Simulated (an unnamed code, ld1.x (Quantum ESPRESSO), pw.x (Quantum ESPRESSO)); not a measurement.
rhenium: does the TM potential hold in the solid?

```
Element                 : rhenium
Generator               : ld1.x (Quantum ESPRESSO) 7.5
Type                    : norm-conserving Troullier–Martins (Kleinman–Bylander form)
Functional              : LDA (PW92)
Relativity              : scalar-relativistic
Frozen core             : [Xe] 4f14
Valence charge          : 7
Reference configuration : 5d5 6s2 6p0
Partial waves           : 6p (bound, empty): rc 3.60 bohr; 5d (bound): rc 1.45 bohr; 6s (bound): rc 1.85 bohr
Local potential         : the s channel
Core correction         : a·sin(br)/r model core, default radius (core density twice the valence density)
```

Crystal test: bcc Re in pw.x 7.5, no spin, 15³ k-points, Fermi–Dirac smearing 0.01 Ry, cutoffs 100/400 Ry. The reference is all-electron LAPW (unnamed code) with the same functional, mesh and smearing; V0 and B0 come from Birch–Murnaghan fits to the pressures at five volumes. Errors are pseudo minus all-electron; Δ is the rms difference of the E(V) curves that follow from these fits, minima aligned, over ±6 % about the mean V0. Mesh and smearing are coarse, so the numbers serve the comparison and aren't converged zero-temperature values; the lattice is a test structure that the element need not adopt.

```csv
V (Å³/atom),P all-electron (GPa),P pseudo (GPa)
13.730,23.64,30.78
14.092,11.51,17.96
14.453,0.92,6.76
14.814,-8.32,-3.01
15.176,-16.37,-11.54
```

All-electron: a0 = 3.071 Å (V0 = 14.49 Å³/atom), B0 = 391.0 GPa.

Pseudopotential: mean pressure error (GPa): +5.91; a0 (Å): 3.086; a0 error (%): +0.48; B0 error (%): -0.9; Δ (meV/atom): 18.0. The largest radius (3.60 bohr) exceeds half the bond length (2.51 bohr), so the spheres overlap, which is one possible source of error among others. This is a poor potential for the solid. The logarithmic derivative shows an extra or strongly shifted pseudo pole above the reference energy (s near 0.90 Ry).

**Question.** At the middle volume, how do free energy and pressure move when the wave cutoff is lowered (ecutrho kept at four times it)?

**Answer.**

```
cutoff (Ry)  shift of F (meV/atom)  shift of P (GPa)
         45                  +69.2             +0.07
         60                  +23.9             -0.82
         80                   +5.5             +0.22
```

The run at the middle volume (120 k-points, 7 iterations) took about 17 s on one core of a shared host (Neoverse-V1, 32 threads, 247 GiB, load 29).
